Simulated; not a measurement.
An input and the part of its output that reports the observables at the nuclei.

The cell is a COD entry, relaxed with PBE at fixed cell and then changed (volume scaled by 0.96, ions relaxed).

```yaml
crystal:
  lattice:
    - [5.3368829288, 0.0, 0.0]
    - [0.0, 3.7190478081, 0.0]
    - [-1.2167994429, 0.0, 9.2425243425]
  atoms:
    - { symbol: Zr, position: [0.7143340569, 0.25, 0.342283579] }
    - { symbol: Zr, position: [0.2856659431, 0.75, 0.657716421] }
    - { symbol: Se, position: [0.8894181336, 0.75, 0.1666044107] }
    - { symbol: Se, position: [0.1105818664, 0.25, 0.8333955893] }
    - { symbol: Se, position: [0.4514534058, 0.75, 0.1736689749] }
    - { symbol: Se, position: [0.5485465942, 0.25, 0.8263310251] }
    - { symbol: Se, position: [0.7630670742, 0.75, 0.5550514886] }
    - { symbol: Se, position: [0.2369329258, 0.25, 0.4449485114] }
kpoints:
  mp_grid: { grid: [8, 12, 5] }
scf:
  occupations: { method: fermi_dirac, width: 0.02 }
hamiltonian:
  xc: pbe
  pseudopotentials: { kind: paw }
output:
  forces: true
  stress: true
  populations: true
  efg: { quadrupole_moments_barn: { Zr: -0.176 }, contact_densities: true }
relax:
  f_tol: 0.02
  max_steps: 60
```

```sh
dft run input.yaml --threads 1 --pin off --max-ram 3072MiB --backend cpu --events-out ev --progress --plain --runs-dir out
```

The run relaxes the ions first, and the block belongs to the relaxed positions.

Of the output, the block on the nuclei alone is shown; the set-up, the SCF iterations, energies, forces and stress are cut. One atom of each set with nearly equal values is shown.

```
--- PAW observables at the nuclei: V_zz in 10²¹ V/m², potentials from the cell's mean, atoms counted from 1 ---
  atom   1  Zr V_zz =    -0.390254   η = 0.1554   by run symmetry: allowed   C_q = +1.6608 MHz
            electrostatic potential = -5923.032371 V   contact ρ = 490515.471034 e/Å³
  atom   3  Se V_zz =   +48.381108   η = 0.0275   by run symmetry: allowed
            electrostatic potential = -4711.752953 V   contact ρ = 262893.961272 e/Å³
  atom   5  Se V_zz =   +47.217801   η = 0.0271   by run symmetry: allowed
            electrostatic potential = -4711.731294 V   contact ρ = 262892.887603 e/Å³
  atom   7  Se V_zz =    -3.166220   η = 0.8948   by run symmetry: allowed
            electrostatic potential = -4712.517295 V   contact ρ = 262875.781263 e/Å³
```

The relaxation (5 steps) took 7.4 min of wall time (7.4 min of CPU time) and 1.6 GiB at its peak, on 1 thread of Arm Neoverse V2 (aarch64; 8 cores open to the job, memory cap 3.0 GiB, no GPU), a shared host with a load of 0.9 a core.

The run finds no gap above 0.1 eV (a metal, or nearly one), so the gradients can move by 10 % or more with the k-mesh. Without spin–orbit coupling (the program notes it for Zr) the gradients can shift by some per cent, and by up to a factor of two, as the program warns.
